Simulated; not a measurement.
This Pd3PtSe8 structure is the end of a relaxation. The cell was found from a structure generator's guess, not taken from experiment.

The calculation used DFT PBE, scalar-relativistic, plane waves, PAW. Cutoff 420 eV, Γ-centred mesh, Gaussian smearing, no spin polarisation.

```
Pd Pt Se
1.0
     3.79823    0.00000    0.00000
    -1.89912    3.28936    0.00000
     0.00000    0.00000   20.09398
Pd Pt Se
3 1 8
Cartesian
  0.0000 0.0000 0.0000
  0.0000 0.0000 4.9403
  0.0000 0.0000 15.1536
  0.0000 0.0000 10.0470
  1.8991 1.0965 3.6463
  1.8991 1.0965 8.7589
  1.8991 1.0965 13.8728
  1.8991 1.0965 18.8005
  0.0000 2.1929 1.2934
  0.0000 2.1929 6.2211
  0.0000 2.1929 11.3351
  0.0000 2.1929 16.4477
```

Formation energies are uncorrected and refer to the elements' standard structures at the same level.

(1) Find its symmetry and describe it.

(2) What is its formation energy per atom?

(3) Is it a metal?

Results:

(1) P-3m1 (No. 164). Conventional cell: a = 3.798 Å, c = 20.094 Å. Around Pd on a site of symmetry -3m lie 6 Se at 2.55 Å; around Pd on a site of symmetry 3m lie 6 Se at 2.54–2.55 Å; Pt is surrounded by 6 Se at 2.54 Å; Se on its first site has 3 Pd at 2.55 Å; 3 more sites not described.

(2) −0.30 eV/atom. Whether it is stable depends on the other phases of the system, which aren't compared here.

(3) Yes, bands cross the Fermi level on the 12×12×2 mesh.

The last run used a 12×12×2 mesh (in the run's order of axes) for its 12-atom cell and Gaussian smearing of 0.10 eV. Weakly bound directions are ill-defined at this level, which has no dispersion term. Spin–orbit coupling, which can matter for Pt, is left out. The reference form of Se is held partly by dispersion forces, which this level lacks. A later test with randomly moved atoms came back to the same energy, though modes that don't fit the test's cell weren't probed.

Wall-clock times with 12 atoms in the input, where recorded: PBE single point, 5.3 s; PBE cell relaxation (2 runs), 47 s to 4.8 min each. They ran on 4 threads of Intel Xeon Platinum 8375C (Ice Lake). Launch command: `dft run input.yaml --threads 4 --pin off --max-ram 8192MiB --backend cpu --events-out ev --progress --plain --runs-dir out`. This isn't a like-for-like benchmark. The hosts were shared, and the program was a development build.
